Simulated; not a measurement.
An input and the part of its output that reports the observables at the nuclei.

The cell is a measured structure from the Crystallography Open Database (COD), relaxed with PBE at fixed cell and then changed (z stretched by 2 %, ions relaxed).

```yaml
crystal:
  lattice:
    - [5.5769, 0.0, 0.0]
    - [0.0, 4.8986, 0.0]
    - [-2.8900489352, 0.0, 4.9690904108]
  atoms:
    - { symbol: W, position: [0.2304166797, 0.9933542116, 0.0144177776], spin: 2.0 }
    - { symbol: W, position: [0.7695833203, 0.4933542116, 0.4855822224], spin: 2.0 }
    - { symbol: W, position: [0.7695833203, 0.0066457884, 0.9855822224], spin: 2.0 }
    - { symbol: W, position: [0.2304166797, 0.5066457884, 0.5144177776], spin: 2.0 }
    - { symbol: O, position: [0.1134801971, 0.2199921289, 0.2350891357] }
    - { symbol: O, position: [0.8865198029, 0.7199921289, 0.2649108643] }
    - { symbol: O, position: [0.8865198029, 0.7800078711, 0.7649108643] }
    - { symbol: O, position: [0.1134801971, 0.2800078711, 0.7350891357] }
    - { symbol: O, position: [0.3906271901, 0.6983192212, 0.2974874181] }
    - { symbol: O, position: [0.6093728099, 0.1983192212, 0.2025125819] }
    - { symbol: O, position: [0.6093728099, 0.3016807788, 0.7025125819] }
    - { symbol: O, position: [0.3906271901, 0.8016807788, 0.7974874181] }
magnetization:
  spin_polarized: true
kpoints:
  mp_grid: { grid: [8, 8, 8] }
scf:
  occupations: { method: fermi_dirac, width: 0.05 }
hamiltonian:
  xc: pbe
  pseudopotentials: { kind: paw }
output:
  forces: true
  stress: true
  populations: true
  efg: { quadrupole_moments_barn: { O: -0.02558 }, contact_densities: true }
relax:
  f_tol: 0.02
  max_steps: 60
```

```sh
dft run input.yaml --threads 4 --pin off --max-ram 8192MiB --backend cpu --events-out ev --progress --plain --runs-dir out
```

The run relaxes the ions first, and the block belongs to the relaxed positions.

Of the output, the block on the nuclei alone is shown; the set-up, the SCF iterations, energies, forces and stress are cut. One atom of each set with nearly equal values is shown.

```
--- PAW observables at the nuclei: V_zz in 10²¹ V/m², potentials from the cell's mean, atoms counted from 1 ---
  atom   1  W  V_zz =    -9.024709   η = 0.4172   by run symmetry: allowed
            electrostatic potential = -14808.165213 V   contact ρ = 8821997.794164 e/Å³   contact ρ_s (e/Å³): all electrons +0.000006, valence +0.000002
  atom   5  O  V_zz =    +3.652440   η = 0.5387   by run symmetry: allowed   C_q = -2.2591 MHz
            electrostatic potential = -629.313866 V   contact ρ = 2156.637972 e/Å³   contact ρ_s (e/Å³): all electrons +0.000000, valence +0.000000
  atom   9  O  V_zz =    -3.032795   η = 0.8434   by run symmetry: allowed   C_q = +1.8758 MHz
            electrostatic potential = -629.656979 V   contact ρ = 2156.437878 e/Å³   contact ρ_s (e/Å³): all electrons +0.000000, valence +0.000000
```

The relaxation (4 steps) took 2.7 min of wall time (11 min of CPU time) and 2.6 GiB at its peak, on 4 threads of Arm Neoverse V2 (aarch64; 8 cores open to the job, memory cap 8.0 GiB, no GPU), a shared host with a load of 0.4 a core.

The run finds no gap above 0.1 eV (a metal, or nearly one), so the gradients can move by 10 % or more with the k-mesh. Without spin–orbit coupling the gradients at and beside W can be off by some per cent, at some sites by more. The start moments die out, and the run ends without spin.
